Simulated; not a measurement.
Level of theory: DFT PBE, scalar-relativistic, plane waves, PAW. Settings: cutoff 420 eV, Γ-centred meshes spaced at most about 0.3 Å⁻¹, and about 0.25 Å⁻¹ or finer for metals (2π included), Gaussian smearing. No spin polarisation.

All energies are static (0 K, no zero-point motion).

Two relaxed structures of SiF:

1.

Space group R-3m:H (No. 166). a = 2.677 Å, b = 2.677 Å, c = 11.695 Å, α = 90.00°, β = 90.00°, γ = 120.00°
```tsv
atom	site	symmetry	x	y	z
Si	3b	-3m	0.3333	0.6667	0.1667
F	3a	-3m	0.0000	0.0000	0.0000
```

2.

Space group P2_13 (No. 198). a = 5.044 Å, b = 5.044 Å, c = 5.044 Å, α = 90.00°, β = 90.00°, γ = 90.00°
```csv
atom,site,symmetry,x,y,z
Si,4a,.3.,0.9047,0.9047,0.9047
F,4a,.3.,0.0965,0.0965,0.0965
```

Question: Which form is favoured at zero pressure, and by what margin per atom?

Answer: Cell 2 is lower, by 278 meV/atom. Cell 1 has space group R-3m (No. 166), 12.1 Å³/atom and no gap on its mesh; cell 2 has space group P2_13 (No. 198), 16.0 Å³/atom and no gap. Counting F atoms around Si (those within 1.25 times the shortest such distance or 1.15 times the sum of covalent radii; the shortest distance is added where it is long for a bond), cell 1 has Si 6 from 2.5 Å and cell 2 has Si 1. Both come from invented guesses. The lowest form computed isn't among them: it has space group Pmma (No. 51), 17.2 Å³/atom and lies 173 meV/atom below the best shown.

No dispersion correction is applied, so the spacing and binding between layers, chains or molecules are poorly described (P2_13), and this can change margins and order among such cells. In R-3m an odd number of electrons in the primitive cell allows no gap without spin; a larger cell or a magnetic state could open one. Cells relaxed within their symmetry can be saddle points. Some candidate types were left out of the draw beforehand, so a known form may be missing.

The 278 meV/atom preference for the P2_13 cell reflects the strength of a short, polar Si–F bond. Its coordinates give each silicon one fluorine at an ordinary bonding distance, whereas R-3m spreads the interaction over six contacts of 2.5 Å, far too long for normal Si–F bonds. Higher coordination does not make up for that loss. The denser R-3m cell would gain on P2_13 under compression, but no transition pressure follows from these data.

Neither arrangement suits monovalent silicon well. After bonding to one fluorine, silicon still has electrons available for Si–Si bonds, yet in P2_13 the silicon atoms sit too far apart for normal single bonds. The partly filled Si 3p states this leaves probably account for the missing gap, in contrast to polymeric silicon monofluoride, where a tetrahedral Si–Si network pairs these electrons. The ordering also says nothing about disproportionation into silicon and silicon tetrafluoride, the expected chemical escape route for such a subfluoride.
